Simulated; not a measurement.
Input

```yaml
crystal:
  lattice:
    - [0.0, 2.0234178462, 2.0234178462]
    - [2.0234178462, 0.0, 2.0234178462]
    - [2.0234178462, 2.0234178462, 0.0]
  atoms:
    - { symbol: Ta, position: [0.0, 0.0, 0.0] }
hamiltonian:
  xc: pbe
  pseudopotentials:
    kind: paw
    paw:
      Ta: "pseudopotentials/Ta.paw"
basis:
  ecutwfc: 420
  fft_grid_basis: typed
kpoints:
  mp_grid: { grid: [14, 14, 14], shift: [0, 0, 0] }
magnetization:
  spin_polarized: false
scf:
  occupations: { method: fermi_dirac, width: 0.1 }
  lower_state_search: "off"
output:
  stress: true
```

Terminal output

```
Engine: dft, x86_64-unknown-linux-gnu
Pseudopotentials: kind: paw
Pseudopotential: Ta, paw, valence charge 13, recommended cutoff 420 eV (normal) 
Functional definition: PBE
  parameter kappa = 0.804
  parameter beta = 0.06672455060314922
  exchange = pbe_x(kappa = kappa, mu = beta*pi^2/3)
  correlation = pbe_c(beta = beta)
Crystal: 1 atoms, lattice volume = 16.569 Å³
Basis set: ecut = 420 eV, 331 PW (Γ)
Bands: 11, of which v1, the nominal top of the filled ones, is band 7 counted from 1 (6 counted from 0)
Symmetry: 48 space group operations
Space group: Fm-3m (ITA 225), of the structure as read, at distance tolerance 2.5e-5 Å
k-points: 104 of 2744
Non-local potential: Ta, projectors of the file, l = 0: 3, l = 1: 2, l = 2: 2, l = 3: 1
PAW form: soft (Blöchl's): semilocal exchange-correlation on the pseudo side does not see the compensation charge
PAW one-centre angular grid: Ta, 590 points (default); XC on 64 Gauss nodes
Initial density: superposition of atomic densities (neutral atoms: chi_scale 0, normalization atom), corrected by the library's trained network
Initial wavefunctions: pseudopotential atomic-orbital guess
Functional: x = pbe(κ = 0.804, μ = 0.2195149727645171), c = pbe(β = 0.06672455060314922)
SCF iter   1: F=—  HF=-9931.833093 eV  |F-HF|=—  |Δ(HF+E_count)|=         —  Δρ=3.06e-3  dr2=8.17e-4  ethr=1.77e-3  ⟨swp⟩=5.2  Hψ=6367  notcnv=0
SCF iter   2: F=—  HF=-9931.832919 eV  |F-HF|=—  |Δ(HF+E_count)|=   1.74e-4  Δρ=1.42e-3  dr2=1.31e-4  ethr=6.29e-6  ⟨swp⟩=2.0  Hψ=2251  notcnv=0
SCF iter   3: F=—  HF=-9931.832993 eV  |F-HF|=—  |Δ(HF+E_count)|=   7.45e-5  Δρ=2.56e-4  dr2=3.11e-6  ethr=1.01e-6  ⟨swp⟩=1.8  Hψ=1263  notcnv=0
SCF iter   4: F=—  HF=-9931.832995 eV  |F-HF|=—  |Δ(HF+E_count)|=   1.60e-6  Δρ=2.64e-5  dr2=3.14e-8  ethr=2.39e-8  ⟨swp⟩=2.2  Hψ=1375  notcnv=0
iter 5 did not close the SCF: its close was put off for the readings that it lacked (scf_convergence_deferred on its scf_iter line)
SCF iter   5: F=-9931.832995 eV  HF=-9931.832995 eV  |F-HF|=3.29e-10  |Δ(HF+E_count)|=   2.84e-8  Δρ=1.83e-6  dr2=3.88e-10  ethr=2.41e-10  ⟨swp⟩=2.4  Hψ=1538  notcnv=0
SCF iter   6: F=-9931.832995 eV  HF=-9931.832995 eV  |F-HF|=1.82e-12  |Δ(HF+E_count)|=  2.02e-10  Δρ=2.48e-7  dr2=2.43e-12  ethr=2.98e-12  ⟨swp⟩=1.2  Hψ=3333  notcnv=0
SCF 1 converged in 6 iterations: F = -9931.832995 eV  dr2 = 2.43e-12
SCF converged after 6 iterations
Free energy (F): -9931.832995 eV
Harris-Foulkes:  -9931.832995 eV  (|F-HF|=1.82e-12)
Internal energy: -9931.796587 eV  (E = F + TS)
E sigma→0 (E₀):  -9931.814791 eV
Entropy (-TS):   -0.036408 eV (-36.408 meV/atom)
Fermi energy:    20.932666 eV
--- Per-component energies (eV) ---
  E_band       = -78.357768
  E_kinetic    = 369.980236
  E_local      = -499.322318  (includes V_loc(G=0)·N_el)
  E_nonlocal   = 15.749686
  E_hartree    = 177.331927
  E_xc         = -219.790838
  E_vxc        = -205.809616  (∫ρ·V_xc dr)
  E_paw        = -8397.205915  (= ΣΔE_a)
  E_vpaw       = -113.619771  (= ΣTr[D̂ρ^β])
  E_aug_tail   = 0.000129  (compensation charges beyond the density's cutoff)
  E_ewald      = -1378.539493
  E_smearing   = -0.036408  (= −TS)
  E_closure    = 0.000000  (closes the sum)
  Σ components = -9931.832995   (vs F -9931.832995, Δ=0.00e0)
--- Stress (GPa, compression-positive) ---
       30.747583      -0.000000       0.000000
        0.000000      30.747583      -0.000000
       -0.000000      -0.000000      30.747583
  P = ⅓ Tr σ = 30.7476 GPa (307.476 kbar)
```

Launched by

```sh
dft run input.yaml --threads 1 --pin off --max-ram 3584MiB --backend cpu --events-out ev --progress --plain --runs-dir out
```

On 1 thread of Intel(R) Xeon(R) Platinum 8259CL CPU @ 2.50GHz (Skylake/Cascade Lake) (shared host) this took about 2 s of wall time and 2 s of CPU time.
